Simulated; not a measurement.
# GdCo2B2 (ThCr2Si2 type): a single-point run

Wanted: a converged single-point run for GdCo2B2 (ThCr2Si2 type), and a check of what comes out. The structure is shown as the input types it.

Method: DFT r2SCAN, scalar-relativistic, plane waves, PAW.

2 further runs of the same task are left out: 2 that didn't finish.

## (1) The starting structure

It takes space group I4/mmm (No. 139, tetragonal). The conventional cell has a = 3.541 Å, b = 3.541 Å, c = 9.572 Å, α = 90.00°, β = 90.00°, γ = 90.00°. Around Gd (site symmetry 4/mmm) lie 10 B at 2.93 to 3.27 Å and 8 Co at 2.98 Å. Co (site symmetry -4m2) has 4 B at 1.98 Å as nearest neighbours. B (site symmetry 4mm) has 4 Co at 1.98 Å as nearest neighbours.

Coordinates:

```cif
data_structure
_symmetry_space_group_name_H-M 'P 1'
_symmetry_Int_Tables_number 1
_cell_length_a 5.4015
_cell_length_b 5.4015
_cell_length_c 5.4015
_cell_angle_alpha 141.727
_cell_angle_beta 141.727
_cell_angle_gamma 55.241
_cell_volume 60.03
loop_
_atom_site_label
_atom_site_type_symbol
_atom_site_fract_x
_atom_site_fract_y
_atom_site_fract_z
_atom_site_occupancy
Gd1 Gd 0.00000 0.00000 0.00000 1
Co1 Co 0.75000 0.25000 0.50000 1
Co2 Co 0.25000 0.75000 0.50000 1
B1 B 0.34200 0.34200 0.00000 1
B2 B 0.65800 0.65800 0.00000 1
```

## (2) The run

input.yaml reads:

```yaml
crystal:
  lattice:
    - [-1.7707396695, 1.7707396695, 4.7859684057]
    - [1.7707396695, -1.7707396695, 4.7859684057]
    - [1.7707396695, 1.7707396695, -4.7859684057]
  atoms:
    - { symbol: Gd, position: [0.0, 0.0, 0.0], spin: 7.0 }
    - { symbol: Co, position: [0.75, 0.25, 0.5], spin: -1.5 }
    - { symbol: Co, position: [0.25, 0.75, 0.5], spin: -1.5 }
    - { symbol: B, position: [0.341996064, 0.341996064, 0.0] }
    - { symbol: B, position: [0.658003936, 0.658003936, 0.0] }
basis:
  ecutwfc: 500
  ecutrho_ratio: 4
kpoints:
  mp_grid: { grid: [12, 12, 12] }
hamiltonian:
  xc: r2scan
scf:
  occupations: { method: gaussian, width: 0.05 }
  max_iter: 50
output:
  forces: true
  stress: true
magnetization:
  spin_polarized: true
  initial_magnetization: 40
```

Started as:

```console
> dft run input.yaml --threads 4 --pin off --max-ram 8192MiB --backend cpu --events-out ev --progress --plain --runs-dir out
```

What happens when this is run?

This run ends as converged, with warnings (given moment on shells, stability check not made). Its log warns: «where an SCF of this run starts from atoms to list the orders of its open shells, B (sites 3, 4, from 0) starts with 1.00 μB on its 2p shell ...»

The suspect setting: magnetization.initial_magnetization is 40. What could go wrong: unphysical spin. It still converged here, which does not make the setting sound.

The test: delete magnetization.initial_magnetization (the default then holds).

Of two timed runs behind this (inputs of 5 atoms), the shorter needed 91 s of wall time and the longer 93 s, on 4 threads of Arm Neoverse V2. The hosts were shared, and the program was a development build.
